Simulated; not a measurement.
**Structure relaxation of W₃S**

These are results of DFT PBE, scalar-relativistic, plane waves, PAW, not measurements. Cutoff 420 eV, Γ-centred k mesh, Gaussian smearing, no spin polarisation in the final step.

A relaxed cell is given with its space group left out.

```
CELL_PARAMETERS angstrom
4.48251 0.00000 0.00000
-2.24126 3.88197 0.00000
0.00000 0.00000 7.24485
ATOMIC_POSITIONS crystal
W 0.00000 0.00000 0.25000
W 0.00000 0.00000 0.75000
W 0.33333 0.66667 0.55877
W 0.66667 0.33333 0.05877
W 0.33333 0.66667 0.94123
W 0.66667 0.33333 0.44123
S 0.33333 0.66667 0.25000
S 0.66667 0.33333 0.75000
```

Energies over the elements count from the elements' standard structures at the same level, with no empirical corrections.

(1) What space group does it have?

(2) What is its formation energy per atom?

(3) Is it a metal?

Answers

(1) P6_3/mmc (No. 194). Conventional cell: a = 4.483 Å, c = 7.245 Å. W on Wyckoff site b (2 atoms of the primitive cell) has 3 S at 2.59 Å and 6 W at 2.94 Å; W on Wyckoff site f (4 atoms of the primitive cell) has 1 S at 2.24 Å; S is coordinated by 2 W at 2.24 Å, 3 W at 2.59 Å and 6 W at 2.94 Å.

(2) 0.74 eV/atom.

(3) Yes, bands cross the Fermi level on the 12×12×6 mesh.

The final run used a 12×12×6 mesh on its 8-atom cell and 0.10 eV smearing. The k mesh leaves about 4 meV/atom of noise in metals. Spin–orbit coupling is left out. The cell came from a trial start, so W₃S may not exist in this structure.

Cost: 4 runs of about 6.7 core-minutes in all, on Intel Xeon Platinum 8259CL (Skylake/Cascade Lake) (shared hosts).